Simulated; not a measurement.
# MoW₃: a bulk modulus from differences

The structure comes from a generated guess, relaxed at this level; another structure or a mixture of phases may lie lower.

Method: DFT PBE, scalar-relativistic, plane waves, PAW. Settings of the last relaxation (4-atom cell): 420 eV, 14×14×8 k points, Gaussian smearing of 0.10 eV, no spin polarisation.

```cif
data_structure
_symmetry_space_group_name_H-M 'P4/mmm'
_symmetry_Int_Tables_number 123
_cell_length_a 3.1771
_cell_length_b 3.1771
_cell_length_c 6.3584
_cell_angle_alpha 90.000
_cell_angle_beta 90.000
_cell_angle_gamma 90.000
_cell_volume 64.18
loop_
_atom_site_label
_atom_site_type_symbol
_atom_site_symmetry_multiplicity
_atom_site_Wyckoff_symbol
_atom_site_fract_x
_atom_site_fract_y
_atom_site_fract_z
_atom_site_occupancy
Mo1 Mo 1 a 0.00000 0.00000 0.00000 1
W1 W 2 h 0.50000 0.50000 0.24920 1
W2 W 1 b 0.00000 0.00000 0.50000 1
```

The cell was set to several volumes, with shape and atoms relaxed at each where symmetry leaves them free. Pressure is positive in compression, and energies count from the lowest row. No row has a gap on its mesh.

| row | V (Å³/atom) | P (GPa) | ΔE (meV/atom) |
| --- | --- | --- | --- |
| 1 | 14.120 | 48.67 | 262.4 |
| 2 | 14.601 | ? | ? |
| 3 | 15.083 | 20.58 | 58.6 |
| 4 | 15.564 | 9.47 | 13.8 |
| 5 | 16.045 | -0.01 | 0.0 |
| 6 | 16.527 | -8.13 | 12.5 |
| 7 | 17.008 | -15.06 | 47.6 |
| 8 | 17.650 | -22.75 | 124.0 |

**Question.** Find B = −V·ΔP/ΔV from rows 4 and 6 and from rows 1 and 3, and from the two its slope B′ and its value B0 at zero pressure.

**Answer.** Rows 4 and 6 give −(15.564 + 16.527)/2 × (-8.13 − (9.47))/(16.527 − 15.564) = 293.3 GPa at a mean pressure of 0.67 GPa. Rows 1 and 3 give −(14.120 + 15.083)/2 × (20.58 − (48.67))/(15.083 − 14.120) = 425.9 GPa at a mean pressure of 34.62 GPa. So B′ = (425.9 − 293.3)/(34.62 − (0.67)) = 3.91 and B0 = 293.3 − 3.91 × (0.67) = 290.7 GPa. A third-order Birch–Murnaghan fit to all the energies gives B0 = 292.0 GPa and B′ = 4.2.

**Question.** Estimate the pressure and energy of row 2.

**Answer.** From row 5, V0 = 16.045 × (1 + (-0.01)/290.7) = 16.044 Å³/atom. Murnaghan's form P = (B0/B′)·[(V0/V)^B′ − 1] gives (290.7/3.91) × [(16.044/14.601)^3.91 − 1] = 33.13 GPa; the computed pressure is 33.54 GPa, so the estimate is off by -0.41 GPa. The work of compression from row 3, with the mean of the two pressures, gives ΔE = 58.6 + (33.13 + 20.58)/2 × (15.083 − 14.601)/160.2 × 1000 = 139.4 meV/atom (1 eV/Å³ = 160.2 GPa); the computed value is 139.4 meV/atom.

Spin–orbit coupling, which can matter for W, is left out. All volumes keep the k mesh of the relaxed cell. A later test with randomly moved atoms came back to the same energy, though modes that don't fit the test's cell weren't probed.

Wall-clock times with 4 atoms in the input, where recorded: PBE fixed-volume relaxation (7 runs), 60 to 90 s each; PBE cell relaxation, 2.4 min. They ran on one thread of Intel Xeon at 2.7 GHz. Launch command: `dft run input.yaml --threads 1 --pin off --max-ram 2560MiB --backend cpu --events-out ev --progress --plain --runs-dir out`. This isn't a like-for-like benchmark. The hosts were shared, so the times are rough. The program was a development build.
